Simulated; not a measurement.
**A failing phonon run on LiCl**

These are results of an electronic-structure code, DFT PBE, scalar-relativistic, plane waves, PAW, not measurements.

Launched with:
```bash
dft run input.yaml --threads 1 --pin off --max-ram 1228MiB --backend cpu --events-out ev --progress --plain --runs-dir out
```

Input (bare energies are in eV):
```yaml
crystal:
  lattice:
    - [0.0, 2.57, 2.57]
    - [2.57, 0.0, 2.57]
    - [2.57, 2.57, 0.0]
  atoms:
    - { symbol: Li, position: [0.0, 0.0, 0.0] }
    - { symbol: Cl, position: [0.5, 0.5, 0.5] }
basis:
  ecutwfc: 420
kpoints:
  mp_grid: { grid: [8, 8, 8] }
hamiltonian:
  xc: pbe
scf:
  occupations: { method: fixed }
  max_iter: 2
output:
  eigenvalues: true
phonons:
  method: dfpt
  dielectric: true
  rigid_motions: translations
```

The program ended with:
```
did not converge after 2 iterations: dr2 = 3.63e-6 (threshold 1.00e-10), under the density mixer `msr1`, which `scf.mixing.algorithm: auto` chose by the deck's other keys (type `scf.mixing.algorithm: msr1` to keep it); at k-index 0, counted from 0 in this SCF's own list of k-points, the highest band that the last eigensolve's fill by count filled, 1.653500 eV, and the lowest that it left empty, 7.949456 eV, lay 6.296e0 eV apart, the closest at any k-point: where those lie closer than the levels still move from one iteration to the next, and no symmetry of the run holds them equal, such a fill …
```

Q: What in the input causes this, and what does a sound run give?

A: The cause is at most 2 SCF iterations. With this input instead (crystal left out)
```yaml
basis:
  ecutwfc: 420
kpoints:
  mp_grid: { grid: [8, 8, 8] }
hamiltonian:
  xc: pbe
scf:
  occupations: { method: fixed }
output:
  eigenvalues: true
phonons:
  method: dfpt
  dielectric: true
  rigid_motions: translations
```
the run finishes and gives the optical modes at Γ (cm⁻¹, by rank, those that always equal the one before left out, no LO field; i marks imaginary), ε∞ and the mean Born charge of atom 1:
```csv
setting,mode 1,ε∞,Z* of atom 1
reference run,171,2.95,1.19
```
The cell is the ideal cubic rocksalt prototype.

Cost: 2 runs of about 0.25 core-minutes in all, on Arm Neoverse N1 (shared hosts).